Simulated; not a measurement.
Crystal: AlCl.

```
Al Cl
1.0
     0.00000    2.84863    2.84863
     2.84863    0.00000    2.84863
     2.84863    2.84863    0.00000
Al Cl
1 1
Direct
  0.50000 0.50000 0.50000
  0.00000 0.00000 0.00000
```

The cell was built by a generator and needn't be a form met in nature.

| Property | Result |
| --- | --- |
| Program | unnamed code |
| Task | relaxation of cell and atoms |
| Functional | HSE06 |
| Potentials or basis | built-in PAW |
| Cutoff | 420 eV (not typed: the program's choice for these potentials) |
| k mesh | 4 × 4 × 4 |
| Occupations | fermi-dirac, width 0.05 eV |
| Spin | no spin polarisation |

At the start: volume 23.12 Å³/atom.

Question: How do energy, volume and symmetry change on relaxing?

Answer: It ends after 6 steps and the volume is 28.78 Å³/atom (+24.5 %); space group Fm-3m (No. 225, to 0.05 Å).

The path:
```
step  energy change (eV)  largest force (eV/Å)  volume (Å³)
   1              0.0000                0.0000        46.23
   2             -0.1643                0.0000        52.33
   3             -0.1950                0.0000        60.03
   4             -0.2017                0.0000        57.90
   5             -0.2019                0.0000        57.57
   6             -0.2028                0.0000        57.57
```

Final structure:
```cif
data_structure
_symmetry_space_group_name_H-M 'P 1'
_symmetry_Int_Tables_number 1
_cell_length_a 4.3341
_cell_length_b 4.3341
_cell_length_c 4.3341
_cell_angle_alpha 60.000
_cell_angle_beta 60.000
_cell_angle_gamma 60.000
_cell_volume 57.57
loop_
_atom_site_label
_atom_site_type_symbol
_atom_site_fract_x
_atom_site_fract_y
_atom_site_fract_z
_atom_site_occupancy
Al1 Al 0.50000 0.50000 0.50000 1
Cl1 Cl 0.00000 0.00000 0.00000 1
```

Caveat: the k mesh is coarse (spacing up to 0.48 Å⁻¹), so the values aren't converged, least of all with exact exchange; the volume moved by over 15 %; the plane-wave basis is chosen anew once the cell has moved, so the energies of steps on either side of that aren't comparable; the PAW data sets come from PBE, with cores solved anew for the run's functional, which leaves a small shift of forces and pressure.

Time and hardware: the HSE06 cell relaxation behind this (2 atoms in its input) took 44 s on one NVIDIA H100 GPU, with 2 threads of AMD EPYC 7R13 (Zen 3). The host was shared, and the program was a development build.
